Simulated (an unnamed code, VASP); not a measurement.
## Ni (110): VASP beside the unnamed code

Aim: how closely do two programs agree when they are given the same cell, functional and k mesh? Of the first pair: The structure shown is the start of the unnamed-code relaxation below; VASP solves that cell, so the two are compared at the walk's first step.

Main program and level: unnamed code; plane waves, with VASP 6.6.1 beside it; PBE.

### Step 1. Starting point

The cell holds 5 atoms: 5 Ni. Its edges and angles: a = 3.520 Å, b = 2.489 Å, c = 22.978 Å, α = 90.0°, β = 90.0°, γ = 90.0°. Vacuum lies along c.

### Step 2. The unnamed code: relaxation, PBE

The unnamed code runs on its default PAW (the set named soft_2) files.

The two programs are compared at the cell with which this relaxation starts, whose forces are those of its first step.

input.yaml reads:

```yaml
crystal:
  lattice:
    - [3.52, 0.0, 0.0]
    - [0.0, 2.4890158698, 0.0]
    - [0.0, 0.0, 22.9780317396]
  atoms:
    - { symbol: Ni, position: [0.0, 0.0, 0.3916784563], spin: 0.7 }
    - { symbol: Ni, position: [0.5, 0.5, 0.4458392281], spin: 0.7 }
    - { symbol: Ni, position: [0.0, 0.0, 0.5], spin: 0.7 }
    - { symbol: Ni, position: [0.5, 0.5, 0.5541607719], spin: 0.7 }
    - { symbol: Ni, position: [0.0, 0.0, 0.6083215437], spin: 0.7 }
magnetization:
  spin_polarized: true
kpoints:
  mp_grid: { grid: [9, 12, 1] }
hamiltonian:
  xc: pbe
scf:
  occupations: { method: fermi_dirac, width: 0.1 }
  convergence: { dr2_threshold: 1.0e-08 }
efield:
  axis: 3
  dipole_correction: true
  ramp_position: 0.97
  ramp_width: 0.06
relax:
  f_tol: 0.02
  max_steps: 60
  constraints: [{ sites: [0, 1] }]
output:
  write_potential: true
  write_density: true
  volumetric_format: npy
```

On the command line:

```
> dft run input.yaml --threads 4 --pin off --max-ram 12288MiB --backend cpu --events-out ev --progress --plain --runs-dir out
```

Numbers of over 12 decimals in the logs are rounded to 6 here.

Output:

```text
Engine: dft, aarch64-unknown-linux-gnu
Pseudopotentials: kind: paw
Pseudopotential: Ni, paw, valence charge 18, recommended cutoff 420 eV (normal), Ni.paw
Functional definition: PBE
  parameter kappa = 0.804
  parameter beta = 0.066725
  exchange = pbe_x(kappa = kappa, mu = beta*pi^2/3)
  correlation = pbe_c(beta = beta)
Crystal: 5 atoms, lattice volume = 201.318 Å³
Basis set: ecut = 420 eV, 3931 PW (Γ), exchange–correlation on 48×36×320 points (8 copies of the dense FFT grid, shifted against one another)
Bands: 57, of which v1, the nominal top of the filled ones, is band 45 counted from 1 (44 counted from 0)
Symmetry: 4 space group operations
k-points: 35 of 108
Non-local potential: Ni, projectors of the file, l = 0: 3, l = 1: 2, l = 2: 3, l = 3: 1
PAW form: soft (Blöchl's): semilocal exchange-correlation on the pseudo side does not see the compensation charge
PAW one-centre angular grid: Ni, 590 points (default); XC on 64 Gauss nodes
Initial density: superposition of atomic densities (neutral atoms: chi_scale 0, normalization atom)
Starting moments: Σ|m| = 3.5 μB on 5 of 5 sites
Initial wavefunctions: pseudopotential atomic-orbital guess
Functional: x = pbe(κ = 0.804, μ = 0.219515), c = pbe(β = 0.066725)
SCF iter   1: F=—  HF=-29191.343229 eV  |F-HF|=—  |Δ(HF+E_count)|=         —  Δρ=2.20e-2 (↑1.67e-2 ↓2.20e-2)  dr2=5.31e0  dr2_m=3.78e-1  M=3.819 μB ∫|m|=3.978 μB  β_m=1.00  ethr=3.10e-3  p=0.000 e·Å  D=5.36e-14 V/Å  ΔV_dip=-0.00 eV  dr2_dipole=2.12e-8  V_vac-E_F(+/−)=7.07/7.07 eV  ⟨swp⟩=11.1  Hψ=20992  notcnv=0  defer=76
Mixer restart at iter 1: flushing history
efield: sawtooth ramp at fractional position 0.9700 (set: `efield.ramp_position`, or a place that a band, a saddle search or an elastic batch's reference lends), width 0.0600; the density the first Hamiltonian is built on has a dipole p = 0.000 e·Å; the dipole correction subtracts the counter field D = 5.36e-14 V/Å, which shifts the + side's vacuum level by -0.00 eV against the − side's; the planar-averaged density in the ramp window peaks in size at 1.0e-5 e/Å³
preconditioner: auto → LDOS  [metal: Δε(μ)=0.009 eV  Ē_g=7.105 eV  σ=0.100 eV  W_gap=0.02  n_scr=38 (ndim 8)  ℏωp=18.5 eV  f_vac=0.647  D(μ)=10.96/eV (n_scr^D=98)]
spin=Collinear: LDOS preconditioning applied to the charge; magnetization (m = ρ↑ − ρ↓) channel mixes plain (no charge-response kernel on spin).
SCF iter   2: F=—  HF=-29192.104202 eV  |F-HF|=—  |Δ(HF+E_count)|=   7.61e-1  Δρ=1.32e-2 (↑1.32e-2 ↓9.92e-3)  dr2=1.36e0  dr2_m=1.26e-2  M=3.828 μB ∫|m|=4.138 μB  β_m=0.35  ethr=3.10e-3  p=-0.000 e·Å  D=-1.56e-5 V/Å  ΔV_dip=0.00 eV  dr2_dipole=4.18e-8  V_vac-E_F(+/−)=6.04/6.04 eV  ⟨swp⟩=3.0  Hψ=6926  notcnv=0  defer=167
density mixer auto → msr1: a metal under ldos (density of states about μ 3.90 of a free-electron gas's, 38 screened modes)
SCF iter   3: F=—  HF=-29194.276114 eV  |F-HF|=—  |Δ(HF+E_count)|=    2.17e0  Δρ=4.25e-3 (↑3.61e-3 ↓4.25e-3)  dr2=1.64e-1  dr2_m=2.88e-3  M=3.853 μB ∫|m|=4.220 μB  β_m=0.43  ethr=1.51e-3  p=-0.000 e·Å  D=-2.76e-5 V/Å  ΔV_dip=0.00 eV  dr2_dipole=6.47e-8  V_vac-E_F(+/−)=5.34/5.34 eV  ⟨swp⟩=3.3  Hψ=6600  notcnv=0  defer=174
SCF iter   4: F=—  HF=-29195.630513 eV  |F-HF|=—  |Δ(HF+E_count)|=         —  Δρ=5.58e-3 (↑4.17e-3 ↓5.58e-3)  dr2=1.22e-1  dr2_m=4.11e-3  M=3.828 μB ∫|m|=4.258 μB  β_m=0.43  ethr=1.83e-4  p=-0.000 e·Å  D=-1.95e-5 V/Å  ΔV_dip=0.00 eV  dr2_dipole=1.48e-8  V_vac-E_F(+/−)=4.87/4.87 eV  ⟨swp⟩=2.8  Hψ=6835  notcnv=0  defer=168
SCF iter   5: F=—  HF=-29196.012952 eV  |F-HF|=—  |Δ(HF+E_count)|=   3.82e-1  Δρ=4.20e-3 (↑1.29e-3 ↓4.20e-3)  dr2=3.85e-2  dr2_m=6.49e-3  M=3.724 μB ∫|m|=4.167 μB  β_m=0.72  ethr=1.36e-4  p=-0.000 e·Å  D=-2.05e-5 V/Å  ΔV_dip=0.00 eV  dr2_dipole=1.59e-8  V_vac-E_F(+/−)=4.74/4.74 eV  ⟨swp⟩=2.1  Hψ=6403  notcnv=0  defer=165
SCF iter   6: F=—  HF=-29196.161058 eV  |F-HF|=—  |Δ(HF+E_count)|=   1.48e-1  Δρ=3.81e-3 (↑1.38e-3 ↓3.81e-3)  dr2=3.09e-2  dr2_m=3.86e-3  M=3.598 μB ∫|m|=4.049 μB  β_m=0.86  ethr=4.28e-5  p=-0.000 e·Å  D=-1.07e-5 V/Å  ΔV_dip=0.00 eV  dr2_dipole=1.99e-9  V_vac-E_F(+/−)=4.62/4.62 eV  ⟨swp⟩=2.3  Hψ=6477  notcnv=0  defer=161
SCF iter   7: F=—  HF=-29196.163320 eV  |F-HF|=—  |Δ(HF+E_count)|=   2.26e-3  Δρ=1.25e-3 (↑8.63e-4 ↓1.25e-3)  dr2=4.92e-3  dr2_m=2.80e-4  M=3.586 μB ∫|m|=4.034 μB  β_m=0.70  ethr=3.43e-5  p=-0.000 e·Å  D=-9.01e-6 V/Å  ΔV_dip=0.00 eV  dr2_dipole=8.81e-9  V_vac-E_F(+/−)=4.56/4.56 eV  ⟨swp⟩=2.1  Hψ=6671  notcnv=0  defer=171
SCF iter   8: F=—  HF=-29196.162154 eV  |F-HF|=—  |Δ(HF+E_count)|=   1.17e-3  Δρ=4.35e-4 (↑1.16e-4 ↓4.35e-4)  dr2=4.38e-4  dr2_m=1.22e-4  M=3.583 μB ∫|m|=4.032 μB  β_m=0.83  ethr=5.47e-6  p=-0.000 e·Å  D=-1.08e-6 V/Å  ΔV_dip=0.00 eV  dr2_dipole=3.62e-11  V_vac-E_F(+/−)=4.56/4.56 eV  ⟨swp⟩=2.0  Hψ=6240  notcnv=0  defer=177
[...]
SCF iter   8: F=—  HF=-29196.212255 eV  |F-HF|=—  |Δ(HF+E_count)|=   4.02e-7  Δρ=3.08e-6 (↑1.65e-6 ↓3.08e-6)  dr2=4.89e-9  dr2_m=8.77e-9  M=3.556 μB ∫|m|=4.000 μB  β_m=0.80  ethr=3.64e-10  p=-0.004 e·Å  D=-3.21e-3 V/Å  ΔV_dip=0.07 eV  dr2_dipole=3.04e-11  V_vac-E_F(+/−)=4.57/4.49 eV  ⟨swp⟩=2.2  Hψ=7237  notcnv=0  defer=186
SCF iter   9: F=—  HF=-29196.212255 eV  |F-HF|=—  |Δ(HF+E_count)|=   5.87e-8  Δρ=1.52e-6 (↑1.14e-6 ↓1.52e-6)  dr2=1.20e-8  dr2_m=3.48e-10  M=3.556 μB ∫|m|=4.000 μB  β_m=0.67  ethr=5.43e-12  p=-0.004 e·Å  D=-3.21e-3 V/Å  ΔV_dip=0.07 eV  dr2_dipole=5.67e-10  V_vac-E_F(+/−)=4.57/4.49 eV  ⟨swp⟩=3.0  Hψ=8968  notcnv=0  defer=186
SCF iter  10: F=—  HF=-29196.212255 eV  |F-HF|=—  |Δ(HF+E_count)|=  7.06e-10  Δρ=9.62e-7 (↑7.63e-7 ↓9.62e-7)  dr2=3.57e-9  dr2_m=1.09e-10  M=3.556 μB ∫|m|=4.000 μB  β_m=0.55  ethr=5.43e-12  p=-0.004 e·Å  D=-3.21e-3 V/Å  ΔV_dip=0.07 eV  dr2_dipole=1.50e-10  V_vac-E_F(+/−)=4.57/4.49 eV  ⟨swp⟩=2.1  Hψ=7028  notcnv=0  defer=186
SCF iter  11: F=—  HF=-29196.212255 eV  |F-HF|=—  |Δ(HF+E_count)|=   2.08e-9  Δρ=1.72e-6 (↑1.87e-7 ↓1.72e-6)  dr2=1.10e-8  dr2_m=1.13e-9  M=3.556 μB ∫|m|=4.000 μB  β_m=0.59  ethr=3.96e-12  p=-0.004 e·Å  D=-3.21e-3 V/Å  ΔV_dip=0.07 eV  dr2_dipole=9.45e-10  V_vac-E_F(+/−)=4.57/4.49 eV  ⟨swp⟩=2.0  Hψ=5645  notcnv=0  defer=186
SCF iter  12: F=-29196.212255 eV  HF=-29196.212255 eV  |F-HF|=2.59e-9  |Δ(HF+E_count)|=  3.64e-11  Δρ=9.71e-7 (↑5.98e-8 ↓9.71e-7)  dr2=2.99e-9  dr2_m=4.13e-10  M=3.556 μB ∫|m|=4.000 μB  ethr=3.96e-12  p=-0.004 e·Å  D=-3.21e-3 V/Å  ΔV_dip=0.07 eV  dr2_dipole=1.81e-10  V_vac-E_F(+/−)=4.57/4.49 eV  ⟨swp⟩=6.0  Hψ=21435  notcnv=0
SCF 4 converged in 12 iterations: F = -29196.212255 eV  dr2 = 2.99e-9
relax step   4: F+E_penalty+E_count = -29196.21225549 eV  Δ(F+E_penalty+E_count) = -1.899e-4 eV  max|allowed force component| = 4.617e-3 eV/Å  Δτ_max = 0.0044 Å  (12 SCF iters, accepted)
NSCF: frozen V_eff on 35 k-points
the band table was solved once a step of the walk had ended and its energy, with any forces and stress, was formed, with the checks that follow a solve (21363 applications of the Hamiltonian). They found nothing against the state; the energy, forces and stress were not computed again (output.eigenvalues in the input reference)
WARN: The output density's exchange-correlation potential varies sharply where the density is thin. Do not read a vacuum level from v_tot or v_xc, or from such a field of the output density. On a cell that repeats whose density bears no net charge and no dipole along the vacuum's axis use v_es (v_loc + v_h of the components); under efield.dipole_correction with no amplitude use v_es + v_field, which holds any externa [...]
SCF converged after 12 iterations
Magnetization: 3.5558 μB (46.7779 up, 43.2221 down)
Absolute magnetization: 4.0037 μB (∫|ρ↑−ρ↓|, with the PAW one-centre terms)
Spin contamination: 0.0487 ħ² per cell (⟨S²⟩ above its minimum at these occupations)
Per-site moments (μB) at R_I (Å): [(0.800919, 1.013387), (0.692782, 1.020119), (0.723428, 0.991969), (0.686288, 0.996901), (0.801323, 0.991969)]
Free energy (F): -29196.212255 eV
Harris-Foulkes:  -29196.212255 eV  (|F-HF|=2.59e-9)
Internal energy: -29195.909131 eV  (E = F + TS)
E sigma→0 (E₀):  -29196.060693 eV
Entropy (-TS):   -0.303125 eV (-60.625 meV/atom)
Fermi energy:    1.659019 eV
Dipole field:    D = -0.003232 V/Å  (p = -0.003596 e·Å, saw-weighted, corrected)
Work function:   Φ+ = 4.5658 eV   Φ− = 4.4916 eV
Levels:          The Fermi level and band energies are counted from a zero that moves with the ramp; work functions are not
--- Per-component energies (eV) ---
  E_band       = -2889.879871
  E_kinetic    = 1407.105043
  E_local      = -191035.573345  (includes V_loc(G=0)·N_el)
  E_nonlocal   = 3189.240097
  E_hartree    = 93365.607598
  E_xc         = -418.689267
  E_vxc        = -539.404272  (∫ρ·V_xc dr)
  E_paw        = -8157.582555  (= ΣΔE_a)
  E_vpaw       = -2642.452358  (= ΣTr[D̂ρ^β])
  E_aug_tail   = 0.002634  (compensation charges beyond the density's cutoff)
  E_efield     = 0.000006  (sawtooth field / dipole correction)
  E_vefield    = -0.006604  (∫n·V_field dr)
  E_ewald      = 72453.980658
  E_smearing   = -0.303125  (= −TS)
  E_closure    = 0.000000  (closes the sum)
  Σ components = -29196.212255   (vs F -29196.212255, Δ=0.00e0)
--- Forces (eV/Å), atoms counted from 1 ---
  atom   1  Ni     0.00000000     0.00000000     0.59855902
  atom   2  Ni     0.00000000     0.00000000    -0.59296374
  atom   3  Ni     0.00000000     0.00000000    -0.00461656
  atom   4  Ni     0.00000000     0.00000000    -0.00148598
  atom   5  Ni     0.00000000     0.00000000     0.00051423
  max |Σ_I F_I| component: 6.96e-6 eV/Å
--- Band table (eV; the first three rows and the last of 70) ---
  k-point 0 ↑: bands = [... 41 lower, 0.4571, 0.6708, 0.8069, 0.9434, 1.0063, 1.0252, 1.1549, 2.8797, ... 8 higher]
  k-point 1 ↑: bands = [... 41 lower, 0.5673, 0.6525, 0.6955, 0.9544, 1.0137, 1.0731, 1.1295, 3.0394, ... 8 higher]
  k-point 2 ↑: bands = [... 41 lower, 0.5959, 0.6536, 0.6550, 0.8893, 0.9290, 1.1505, 1.3933, 3.5056, ... 8 higher]
  k-point 34 ↓: bands = [... 41 lower, 1.8583, 1.8932, 1.9051, 2.0737, 2.7537, 3.0973, 5.3477, 5.8371, ... 8 higher]
--- Relaxed structure (4 steps of the walk, 4 accepted, 0 SCFs on fresh bases) ---
  F+E_penalty+E_count = -29196.21225549 eV   max|allowed force component| = 4.617e-3 eV/Å
  atoms:
    - { symbol: Ni, position: [0.0, 0.0, 0.3916784563] }
    - { symbol: Ni, position: [0.5, 0.5, 0.4458392281] }
    - { symbol: Ni, position: [0.0, 0.0, 0.498593] }
    - { symbol: Ni, position: [0.5, 0.5, 0.555691] }
    - { symbol: Ni, position: [0.0, 0.0, 0.603249] }
```

It took 2 min on 4 threads of Arm Neoverse V1, shared host; peak memory 0.9 GiB.

In the SCF lines HF is the Harris–Foulkes energy and dr2 the Hartree energy of the density residual, in eV; the loop may stop once dr2 is under the threshold and the program's other checks hold. Hψ counts applications of the Hamiltonian.

(Part 1 of 2 ends here.)

[Lines on the potential files, build, host, timing and source positions are cut from VASP's logs without a mark.]

[Logs are printed without paths, hosts, clocks, repeated set-up lines and the standing remarks that a program may print on its own settings, such as how far it seeks lower states.]

[Hosts, paths, dates, database ids (printed as entryN), source tags and the programs' standing remarks are cut or masked in the printed files.]

[VASP runs that did not converge can be left out without a line of their own.]
